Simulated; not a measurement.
## FeSb single point

Input file of the program:

```yaml
crystal:
  lattice:
    - [0.0, 2.74750136, 2.74750136]
    - [2.74750136, 0.0, 2.74750136]
    - [2.74750136, 2.74750136, 0.0]
  atoms:
    - { symbol: Fe, position: [0.0, 0.0, 0.0], spin: 5.0 }
    - { symbol: Sb, position: [0.5, 0.5, 0.5] }
  symmetry: { detect: false, time_reversal: true }
kpoints:
  mp_grid: { grid: [6, 6, 6], shift: [0.0, 0.0, 0.0] }
  band_path:
    path:
      - [0.375, 0.375, 0.75]
      - [0.0, 0.0, 0.0]
      - [0.5, 0.5, 0.5]
      - [0.5, 0.25, 0.75]
      - [0.5, 0.0, 0.5]
    npoints: 13
magnetization:
  spin_polarized: true
scf:
  occupations: { method: gaussian, width: 0.0138 }
  lower_state_search: "off"
  max_iter: 200
hamiltonian:
  pseudopotentials: { kind: paw }
  xc: pbe
  hubbard:
    projectors: all-electron-ortho-atomic
    sites: [{ species: Fe, l: d, u_eff: 1.84 }]
basis:
  ecutwfc: 420
  fft_grid_basis: typed
output:
  forces: true
  stress: true
  eigenvalues: true
  bader: true
  populations: true
  elf: true
  write_potential: true
  volumetric_format: npy
  dos:
    e_range: [-12, 8]
    de: 0.05
    projected: { site_lists: { Fe: [Fe], Sb: [Sb] } }
checkpoint:
  read: saved_state
```

The saved state is an earlier solution for the same cell, perhaps on another mesh. Magnetic state (reached from a saved solution, and it need not be the lowest): Fe1 up.

Parts of the output:

```
Magnetization: 2.8056 μB (16.9028 up, 14.0972 down)
Absolute magnetization: 3.1703 μB (∫|ρ↑−ρ↓|, with the PAW one-centre terms)
Spin contamination: 0.1850 ħ² per cell (⟨S²⟩ above its minimum at these occupations)
Per-site moments (μB) at R_I (Å): [(2.8859, 1.1333), (-0.0972, 1.1333)]
Free energy (F): -10963.0833 eV
Harris-Foulkes:  -10963.0833 eV  (|F-HF|=5.44e-8)
Internal energy: -10963.0832 eV  (E = F + TS)
E sigma→0 (E₀):  -10963.0832 eV
Entropy (-TS):   -0.0001 eV (-0.069 meV/atom)
Fermi energy:    12.4492 eV
--- Per-component energies (eV) ---
  E_band       = -446.9149
  E_kinetic    = 554.0573
  E_local      = -4125.0276  (includes V_loc(G=0)·N_el)
  E_nonlocal   = 590.6746
  E_hartree    = 1793.3645
  E_xc         = -253.9536
  E_vxc        = -244.9024  (∫ρ·V_xc dr)
  E_hubbard    = 0.7730  (on-site DFT+U / exact-exchange correction)
  E_vhub       = -4.6156  (the Hubbard potential's part of the band-sum identity)
  E_paw        = -5948.1009  (= ΣΔE_a)
  E_vpaw       = -803.8134  (= ΣTr[D̂ρ^β])
  E_aug_tail   = 0.0009  (compensation charges beyond the density's cutoff)
  E_ewald      = -3574.8713
  E_smearing   = -0.0001  (= −TS)
--- Stress (GPa, compression-positive) ---
       -2.0269      -0.0013      -0.0010
       -0.0013       1.6720       0.0000
       -0.0010       0.0000       1.6720
  P = ⅓ Tr σ = 0.4390 GPa (4.390 kbar)
--- Bader charges: 2 sites ---
  site symbol  charge [e]  shift [e]    m [muB]
     0     Fe      0.3246     0.0001     2.9652
     1     Sb     -0.3246     0.0001    -0.1596
```

Absolute energies hang on the potentials; compare differences alone.

Origin: a known structure type with other elements, at an estimated volume, so it need not be a known compound. Caveats: the k mesh is coarse if the cell is a metal.

Timing: the run behind this (2 atoms in its input) needed 36 s on one thread (processor not recorded). The program was a development build.
